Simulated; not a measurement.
The calculation used DFT PBE, scalar-relativistic, plane waves, PAW. Settings: cutoff 420 eV, Γ-centred meshes spaced at most about 0.3 Å⁻¹, and about 0.25 Å⁻¹ or finer for metals (2π included), Gaussian smearing. No spin polarisation.

These are static total energies at zero pressure.

Question: Which of these relaxed structures of Mg₄Se is the lowest in energy?
A.

```cif
data_structure
_symmetry_space_group_name_H-M 'R-3m:H'
_symmetry_Int_Tables_number 166
_cell_length_a 3.6243
_cell_length_b 3.6243
_cell_length_c 32.2578
_cell_angle_alpha 90.000
_cell_angle_beta 90.000
_cell_angle_gamma 120.000
_cell_volume 366.96
loop_
_atom_site_label
_atom_site_type_symbol
_atom_site_symmetry_multiplicity
_atom_site_Wyckoff_symbol
_atom_site_fract_x
_atom_site_fract_y
_atom_site_fract_z
_atom_site_occupancy
Mg1 Mg 6 c 0.33333 0.66667 0.05163 1
Mg2 Mg 6 c 0.66667 0.33333 0.12851 1
Se1 Se 3 a 0.00000 0.00000 0.00000 1
```

B.

```cif
data_structure
_symmetry_space_group_name_H-M 'Im-3m'
_symmetry_Int_Tables_number 229
_cell_length_a 6.4167
_cell_length_b 6.4167
_cell_length_c 6.4167
_cell_angle_alpha 90.000
_cell_angle_beta 90.000
_cell_angle_gamma 90.000
_cell_volume 264.20
loop_
_atom_site_label
_atom_site_type_symbol
_atom_site_symmetry_multiplicity
_atom_site_Wyckoff_symbol
_atom_site_fract_x
_atom_site_fract_y
_atom_site_fract_z
_atom_site_occupancy
Mg1 Mg 8 c 0.25000 0.75000 0.25000 1
Se1 Se 2 a 0.00000 0.00000 0.00000 1
```

Answer: A. The other, B, lies 297 meV/atom higher. Forms: A R-3m; B Im-3m. Counting Mg atoms around Se (those within 1.25 times the shortest such distance or 1.15 times the sum of covalent radii): A has Se 6; B has Se 8. Both come from invented guesses. The lowest form computed isn't among them: it has space group P-3m1 (No. 164), 24.3 Å³/atom and lies 30 meV/atom below the best shown.

Cells relaxed within their symmetry can be saddle points. Some types were kept out of the candidates beforehand, so the set may lack a known form.
